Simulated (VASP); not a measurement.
# Zn₇O₈: saddle point by the improved dimer method

Zn₇O₈, defect, 15 atoms in the cell. PBE, improved dimer method; PAW potentials Zn, O (PBE set).

Path: a Zn atom hops into a neighbouring Zn vacancy; Charge of the cell: -2; Atoms free in the vibrations (from 0): 3, 8, 11, 13, 14.

## Input

INCAR.step1:
```
  PREC = Accurate
  ENCUT = 400
  EDIFF = 1E-7
  ISMEAR = 0
  SIGMA = 0.05
  LREAL = False
  LASPH = True
  NELM = 100
  ALGO = Normal
  LWAVE = False
  LCHARG = False
  ISYM = 0
  NELECT = 134.0
  KPAR = 8
  IBRION = 2
  NSW = 100
  ISIF = 2
  EDIFFG = -0.005
  POTIM = 0.5
```

INCAR.step2, as INCAR.step1 but for:
```
- EDIFF = 1E-7
- EDIFFG = -0.005
+ EDIFF = 1E-6
+ EDIFFG = -0.02
```

INCAR.step3, as INCAR.step2 but for:
```
- IBRION = 2
- NSW = 100
- ISIF = 2
- POTIM = 0.5
+ IBRION = 44
+ NSW = 600
```

INCAR.step4, as INCAR.step3 but for:
```
- EDIFF = 1E-6
- IBRION = 44
- NSW = 600
- EDIFFG = -0.02
+ EDIFF = 1E-7
+ IBRION = 5
+ NFREE = 2
+ POTIM = 0.015
+ NSW = 1
```

KPOINTS:
```
k-points
0
Gamma
  4 4 4
```

POSCAR.step1:
```
Zn7O8
1.0
   -4.8739620000      2.8139832727      5.2057090000
    4.8739620000     -2.8139832727      5.2057090000
    1.6246540000      2.8139832727     -5.2057090000
Zn O
7 8
Direct
    0.6666666666      0.8333333333      0.5000000000
    0.6666666666      0.3333333333      0.0000000000
    0.1666666666      0.8333333333      0.0000000000
    0.5833333333      0.4166666666      0.5000000000
    0.0833333333      0.9166666666      0.5000000000
    0.0833333333      0.4166666666      0.0000000000
    0.5833333333      0.9166666666      0.0000000000
    0.7728383333      0.6061716666      0.5000000000
    0.2728383333      0.1061716666      0.5000000000
    0.2728383334      0.6061716666      0.0000000000
    0.7728383333      0.1061716666      0.0000000000
    0.3561716666      0.5228383334      0.5000000000
    0.8561716666      0.0228383333      0.5000000000
    0.8561716666      0.5228383333      0.0000000000
    0.3561716666      0.0228383333      0.0000000000
```

POSCAR.step2:
```
Zn7O8
1.0
   -4.8739620000      2.8139832727      5.2057090000
    4.8739620000     -2.8139832727      5.2057090000
    1.6246540000      2.8139832727     -5.2057090000
Zn O
7 8
Direct
    0.6666666666      0.8333333333      0.5000000000
    0.6666666666      0.3333333333      0.0000000000
    0.1666666666      0.8333333333      0.0000000000
    0.1666666666      0.3333333333      0.5000000000
    0.0833333333      0.9166666666      0.5000000000
    0.0833333333      0.4166666666      0.0000000000
    0.5833333333      0.9166666666      0.0000000000
    0.7728383333      0.6061716666      0.5000000000
    0.2728383333      0.1061716666      0.5000000000
    0.2728383334      0.6061716666      0.0000000000
    0.7728383333      0.1061716666      0.0000000000
    0.3561716666      0.5228383334      0.5000000000
    0.8561716666      0.0228383333      0.5000000000
    0.8561716666      0.5228383333      0.0000000000
    0.3561716666      0.0228383333      0.0000000000
```

POSCAR.step3:
```
Zn7O8                                   
1.0
   -4.8739620000      2.8139832727      5.2057090000
    4.8739620000     -2.8139832727      5.2057090000
    1.6246540000      2.8139832727     -5.2057090000
Zn O
7 8
Direct
    0.6676371654      0.8348786866      0.4956870913
    0.6859062241      0.3325905458      1.0080097192
    0.1732708278      0.8150416964     -0.0196666235
    0.3903956641      0.3721433811      0.5113115619
    0.0852198732      0.9093321875      0.4925694680
    0.0883896711      0.4145242996     -0.0184282356
    0.6065151765      0.9376873235      1.0219494085
    0.7907852942      0.6171004659      0.5076266270
    0.2892222156      0.0875516089      0.5023976635
    0.2885507359      0.6078321693     -0.0076186204
    0.7939090716      0.1115898583      1.0021451329
    0.3704217258      0.5843241413      0.5020571724
    0.8689634923      0.0147488137      0.4965680988
    0.8806307101      0.5245823659      0.0070844125
    0.3633574337      0.0137270330      0.9814206541

   -0.0602123454      0.0347364007      0.0673967082
   -0.0154375888      0.0153291711      0.0820622261
   -0.0212564257      0.0057900930      0.0818880441
    0.4904560986     -0.2832607196     -0.7750044599
   -0.0612770371      0.0354734651      0.0013794241
   -0.0201549414      0.0143327691      0.0354056804
   -0.0223811296      0.0103159941      0.0356952004
   -0.0361101757      0.0208433362      0.0988230766
   -0.0171630396      0.0098607331      0.0395220015
   -0.0453553559      0.0204518490      0.0604504446
   -0.0402866291      0.0289087655      0.0606762398
   -0.0253932475      0.0147720761      0.0258199764
   -0.0340267596      0.0196060705      0.0722082294
   -0.0453523677      0.0270056390      0.0569051436
   -0.0460490557      0.0258343571      0.0567720645
```

POSCAR.step4:
```
Zn7O8
1.0
   -4.8739620000      2.8139832727      5.2057090000
    4.8739620000     -2.8139832727      5.2057090000
    1.6246540000      2.8139832727     -5.2057090000
Zn O
7 8
Selective dynamics
Direct
    0.6718830910      0.8114354964      0.4989095178  F F F
    0.7215810914      0.3393866945      0.0391350450  F F F
    0.1812246227      0.7989776584      0.9584972946  F F F
    0.3534843219      0.3366069983      0.4987013768  T T T
    0.0898571199      0.9281183731      0.4989298276  F F F
    0.0711040458      0.4270565600      0.9679917065  F F F
    0.6020084086      0.9580307320      0.0298579961  F F F
    0.8025681419      0.6085367104      0.4988058258  F F F
    0.3110862309      0.0917369704      0.4988310800  T T T
    0.2937851519      0.5882523384      0.9781385787  F F F
    0.8145368314      0.1091328869      0.0197497742  F F F
    0.3634655230      0.5739602495      0.4989238542  T T T
    0.8580596414      0.0286991548      0.4988786705  F F F
    0.8490829944      0.5336735105      0.9884503127  T T T
    0.3594480653      0.0440502431      0.0093126701  T T T
```

POSCAR.step5:
```
Zn7O8
1.0
   -4.8739620000      2.8139832727      5.2057090000
    4.8739620000     -2.8139832727      5.2057090000
    1.6246540000      2.8139832727     -5.2057090000
Zn O
7 8
Selective dynamics
Direct
    0.6545181525      0.8287016525      0.5000530841  F F F
    0.6646970933      0.3255381810      0.9969292417  F F F
    0.1677407811      0.8286430268      0.0030620440  F F F
    0.5729114033      0.4141821885      0.5000568941  T T T
    0.0875157067      0.9277943357      0.4999573561  F F F
    0.0898563694      0.4186215483      0.0020317629  F F F
    0.5876908711      0.9165017749      0.9978497458  F F F
    0.7731997285      0.6049104822      0.4999981030  F F F
    0.2798584510      0.1019753910      0.5000260519  T T T
    0.2723119410      0.6085381539      0.0023767340  F F F
    0.7699509011      0.1061463417      0.9977064789  F F F
    0.3653384531      0.5345432686      0.4999508142  T T T
    0.8524020539      0.0187897356      0.4999826977  F F F
    0.8568443614      0.5250381891      0.0022976602  T T T
    0.3545370651      0.0227823962      0.9977213315  T T T
```

Commands (each step's output is kept before the next begins):
```
cat potpaw_PBE.64/Zn/POTCAR potpaw_PBE.64/O/POTCAR > POTCAR
cp INCAR.step1 INCAR
cp POSCAR.step1 POSCAR
mpirun -np 8 vasp_std > vasp.out
cp INCAR.step2 INCAR
cp POSCAR.step2 POSCAR
mpirun -np 8 vasp_std > vasp.out
# the block under the positions in POSCAR is the starting axis: the straight line between the two relaxed ends
cp INCAR.step3 INCAR
cp POSCAR.step3 POSCAR
mpirun -np 8 vasp_std > vasp.out
# POSCAR: the saddle point
cp INCAR.step4 INCAR
cp POSCAR.step4 POSCAR
mpirun -np 8 vasp_std > vasp.out
# POSCAR: the relaxed minimum
cp POSCAR.step5 POSCAR
mpirun -np 8 vasp_std > vasp.out
```

## Result

- Barrier (eV): 0.770
- Barrier with zero-point energies (eV): 0.741
- Imaginary frequency (cm⁻¹): 90
- Imaginary modes at the saddle: 1
- Attempt frequency (THz): 18.0
- Force evaluations of the dimer: 137
- Largest force left (eV/Å): 0.0147

Vibrations (cm⁻¹; a negative value is imaginary):

| Mode | Minimum | Saddle |
|---|---|---|
| 1 | 577 | 671 |
| 2 | 538 | 566 |
| 3 | 522 | 499 |
| 4 | 508 | 470 |
| 5 | 476 | 456 |
| 6 | 437 | 425 |
| 7 | 416 | 417 |
| 8 | 413 | 360 |
| 9 | 405 | 351 |
| 10 | 383 | 330 |
| 11 | 303 | 262 |
| 12 | 280 | 194 |
| 13 | 167 | 163 |
| 14 | 150 | 88 |
| 15 | 134 | -90 |

Harmonic rate, classical:

| Temperature (K) | Jumps per second |
|---|---|
| 300 | 2.1 |
| 600 | 6.2e+06 |
| 900 | 8.8e+08 |

The cell is ZnO (16 atoms) with one Zn atom missing.

Limits: the cell holds 15 atoms, so the vacancy or interstitial meets its own images and the barrier isn't that of a lone defect; the cell is charged against a uniform background; the barrier compares two equally charged cells; the attempt frequency counts five atoms alone, the hopping one and four around it, while all others are held.

VASP 6.6.1 took 12197 s on 8 cores (Intel Xeon Platinum 8375C @ 2.90GHz (Ice Lake)), a shared host.
